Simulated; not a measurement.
Theory: DFT PBE, scalar-relativistic, plane waves, PAW. Settings: cutoff 420 eV, Γ-centred meshes spaced at most about 0.3 Å⁻¹, and about 0.25 Å⁻¹ or finer for metals (2π included), Gaussian smearing. No spin polarisation.

Each guess is relaxed in cell and atoms at zero pressure, on a coarse mesh first where it starts far from rest and then on a converged one. The steps can't lower the symmetry of the start, but it can rise. Energies are static (0 K, no zero-point motion).

Two unrelaxed guesses for ZnTe3O:

A.

Space group P-6m2 (No. 187). a = 4.772 Å, b = 4.772 Å, c = 5.963 Å, α = 90.00°, β = 90.00°, γ = 120.00°
| atom | site | symmetry | x | y | z |
| --- | --- | --- | --- | --- | --- |
| Zn | 1a | -6m2 | 0.0000 | 0.0000 | 0.0000 |
| Te | 2h | 3m. | 0.3333 | 0.6667 | 0.7449 |
| Te | 1b | -6m2 | 0.0000 | 0.0000 | 0.5000 |
| O | 1f | -6m2 | 0.6667 | 0.3333 | 0.5000 |

B.

Space group Cmmm (No. 65). a = 6.335 Å, b = 10.479 Å, c = 4.040 Å, α = 90.00°, β = 90.00°, γ = 90.00°
```
atom  site  symmetry       x       y       z
  Zn    2a       mmm  0.0000  0.0000  0.0000
  Te    4f     ..2/m  0.2500  0.2500  0.5000
  Te    2c       mmm  0.5000  0.0000  0.5000
   O    2d       mmm  0.0000  0.0000  0.5000
```

Task: Which guess leads to the lower structure, and by how much?

Result: B ends lower, by 77 meV/atom. A: P-6m2 at 23.5 Å³/atom → P-6m2 at 22.8 Å³/atom; B: Cmmm at 26.8 Å³/atom → P6/mmm at 25.2 Å³/atom. Counting O or Te atoms around Zn (for each partner element, those within 1.25 times its shortest distance or 1.15 times the sum of covalent radii, where it is the nearest in units of that sum or under 1.3), the end of A has Zn 6 and the end of B has Zn 2. End of A. Conventional cell: a = 3.922 Å, c = 8.571 Å. Zn has 6 Te at 2.81 Å; around Te on a site of symmetry 3m lie 3 Zn at 2.81 Å; O has 3 Te at 2.26 Å; 1 more site not described. End of B. Conventional cell: a = 6.462 Å, c = 3.483 Å. Zn has 2 O at 1.74 Å, 2 Zn at 3.48 Å and 12 Te at 3.67 Å; around Te lie 4 Te at 3.23 Å, 2 O at 3.23 Å, 2 Te at 3.48 Å and 4 Zn at 3.67 Å; O is surrounded by 2 Zn at 1.74 Å and 6 Te at 3.23 Å.

Ends held by symmetry can be saddle points. These runs have no spin–orbit coupling, which can matter for Te.
